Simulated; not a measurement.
Method: DFT PBE, scalar-relativistic, plane waves, PAW. All cells share a 420 eV cutoff and Γ-centred k meshes spaced at most about 0.3 Å⁻¹ (about 0.25 or finer for metals, 2π included). No spin polarisation.

Each guess is relaxed in cell and atoms at zero pressure, on a coarse mesh first where it starts far from rest and then on a converged one. The steps can't lower the symmetry of the start, but it can rise. Energies are static (0 K, no zero-point motion).

Two unrelaxed guesses for Ge5As:

A.

```xyz
6
Lattice="0.0000 3.9223 3.9223 3.9223 0.0000 3.9223 3.9223 3.9223 0.0000" Properties=species:S:1:pos:R:3 pbc="T T T"
Ge    1.9612    1.9612    1.9612
Ge    4.9029    2.9418    2.9418
Ge    4.9029    4.9029    4.9029
Ge    2.9418    4.9029    2.9418
Ge    2.9418    2.9418    4.9029
As    0.0000    0.0000    0.0000
```

B.

```xyz
6
Lattice="0.0000 3.8411 3.8411 3.8411 0.0000 3.8411 3.8411 3.8411 0.0000" Properties=species:S:1:pos:R:3 pbc="T T T"
Ge    4.7934    2.8889    4.7934
Ge    2.8889    2.8889    2.8889
Ge    5.7617    5.7617    5.7617
Ge    2.8889    4.7934    4.7934
Ge    4.7934    4.7934    2.8889
As    0.0000    0.0000    0.0000
```

Question: Where do they end, and which end is lower?

Answer: Both fall into one structure. A: F-43m at 20.1 Å³/atom → F-43m at 20.1 Å³/atom; B: F-43m at 18.9 Å³/atom → F-43m at 20.1 Å³/atom. Conventional cell: a = 7.847 Å. Around Ge on a site of symmetry 3m lie 6 Ge at 2.77–2.78 Å, 3 As at 3.25 Å and 3 Ge at 3.25 Å; Ge on a site of symmetry -43m has 12 Ge at 3.25 Å and 4 As at 3.40 Å; around As lie 16 Ge at 3.25–3.40 Å.

```cif
data_structure
_symmetry_space_group_name_H-M 'F-43m'
_symmetry_Int_Tables_number 216
_cell_length_a 7.8466
_cell_length_b 7.8466
_cell_length_c 7.8466
_cell_angle_alpha 90.000
_cell_angle_beta 90.000
_cell_angle_gamma 90.000
_cell_volume 483.11
loop_
_atom_site_label
_atom_site_type_symbol
_atom_site_symmetry_multiplicity
_atom_site_Wyckoff_symbol
_atom_site_fract_x
_atom_site_fract_y
_atom_site_fract_z
_atom_site_occupancy
Ge1 Ge 16 e 0.62508 0.12508 0.12508 1
Ge2 Ge 4 c 0.25000 0.25000 0.25000 1
As1 As 4 a 0.00000 0.00000 0.00000 1
```

Ends held by symmetry can be saddle points. This end isn't the lowest form computed: that has space group R-3m (No. 166) and lies 46 meV/atom below it. Even the lowest of the cells shown lies +0.47 eV/atom against the elements. Some structure types and database cells were kept out of the candidates from the start, so a known form may be missing.
